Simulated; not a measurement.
Method: r2SCAN, no spin polarisation; PAW, plane waves to 500 eV, 6×6×6 Γ-centred mesh, fermi-dirac occupations (width 0.1 eV), atoms fixed.

Computed maps in the lattice plane spanned by a (left to right, 6.48 Å, 20 points from zero) and b (bottom to top, 6.48 Å, 20 points from zero), 120° apart, at height 0.237 along c. The fields are smooth PAW ones with compensation charges, not the true ones near nuclei.

Valence density. Digits on a logarithmic scale: 0 up to 0.03 e/Å³, each further digit a factor of 1.6, 9 from 1.3 e/Å³ up:
```
47999754455555433223
89999755555544333234
99999755555443333347
99999655555443333359
99996555554443333469
99964445556654334579
87544445689864444567
54333457999975445555
43333479999975555544
33333599999965555544
33334799999655555443
32234799997545555443
32234689864444556654
32233455433445689974
32223333333347999974
32222223333469999974
22222223333599999953
22223333334699999743
23334333344699997432
34566544445678864322
```

ELF. Ten even steps from '0' (0.06) to '9' (0.87):
```
03787202542000000210
59998303554210123200
99998214555433333103
99996025555432332017
99981145531001232028
99720353100000132027
43002420156510243003
00023103899820354200
11231039999811455421
33320179999602555543
33310399998115555432
12200389982035531000
01200256510243101100
02210000002320157630
03420000023102899940
14542112332028999940
35543223430069999810
45310012320189999301
31000001320179983003
00022001430035410022
```

Question: The cell is Lu$_{3}$Tl. Which atoms lie within 0.2 Å of this plane, and where (fractions of a and b)?

Answer: Lu at (0.73, 0.16), Lu at (0.08, 0.81), Lu at (0.42, 0.50). The whole cell:
```
Tl Lu
1.0
     6.47913    0.00000    0.00000
    -3.23957    5.61110    0.00000
     0.00000   -3.74073    6.02450
Tl Lu
2 6
Cartesian
  0.0000 0.0000 6.0239
  3.2396 1.8704 0.0006
  4.2425 -0.0056 1.4296
  -2.1164 3.6770 1.4296
  1.1134 1.9398 1.4296
  -1.0030 1.8760 4.5949
  5.3560 -1.8066 4.5949
  2.1261 -0.0694 4.5949
```

Origin: a known structure type with other elements, at an estimated volume, so it need not be a known compound. Caveats: many states at the Fermi level without spin polarisation, so a magnetic state may lie lower; atoms or cell far from equilibrium.

The run behind this (8 atoms in its input) needed 5.5 min on one thread (processor not recorded). The program was a development build.
